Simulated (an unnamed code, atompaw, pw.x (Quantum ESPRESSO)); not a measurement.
# pw.x on fcc B: one setting changed

Potential: PAW, atompaw 4.2.0.5, PBE; core [He], reference 2s2 2p1; waves: 2s (bound): rc 1.70 bohr; 2s channel at 0.6 Ry: rc 2.35 bohr; 2p (bound): rc 2.35 bohr; 2p channel at 0.35 Ry: rc 2.35 bohr; 3d channel at 0.45 Ry: rc 2.35 bohr; local part: bessel scheme, radius 1.75 bohr; core correction: smooth core density matched at 1.30 bohr; augmentation: gaussian compensation charge, radius 2.10 bohr; PAW radius 2.35 bohr; waves and projectors: custom rrkj gramschmidtortho.

The reference run (k-mesh 18³, cutoffs 40/400 Ry, Fermi–Dirac 0.01 Ry, mixing_beta 0.4, conv_thr 1e-9, no spin) gives 0.63 GPa at 5.898 Å³/atom, where all-electron LAPW gives -0.40 GPa. This run, with its own iteration cap, changes occupations to fixed, a wrong or extreme entry chosen on purpose.

```
&control
  calculation='scf', prefix='x', pseudo_dir='./', outdir='./tmp', tstress=.true., disk_io='none'
/
&system
  ibrav=0, nat=1, ntyp=1, ecutwfc=40, ecutrho=400, nbnd=8,
  occupations='fixed'
/
&electrons
  conv_thr=1e-09, mixing_beta=0.4, electron_maxstep=70
/
ATOMIC_SPECIES
B 1.0 B.UPF
CELL_PARAMETERS angstrom
  0.00000000 1.43403007 1.43403007
  1.43403007 0.00000000 1.43403007
  1.43403007 1.43403007 0.00000000
ATOMIC_POSITIONS crystal
B 0.0000 0.0000 0.0000
K_POINTS automatic
18 18 18 0 0 0
```

```bash
pw.x < B.scf.in > B.scf.out
```

Task: How does the run end?

Result: It stops with "electrons: charge is wrong: smearing is needed".

```
Message from routine setup:
     the system is metallic, specify occupations
     Message from routine setup:
     using ibrav=0 with symmetry is DISCOURAGED, use correct ibrav instead
     lattice parameter (alat)  =       3.8324  a.u.
     unit-cell volume          =      39.8017 (a.u.)^3
     number of electrons       =         3.00
     number of Kohn-Sham states=            8
     kinetic-energy cutoff     =      40.0000  Ry
     charge density cutoff     =     400.0000  Ry
     scf convergence threshold =      1.0E-09
     Exchange-correlation= SLA PW PBX PBC
     number of k points=   195
     iteration #  1     ecut=    40.00 Ry     beta= 0.40
     Error in routine electrons (1):
     charge is wrong: smearing is needed
```

The run took about 3.4 s on one core of a shared server CPU.

The version of Quantum ESPRESSO was 7.5.
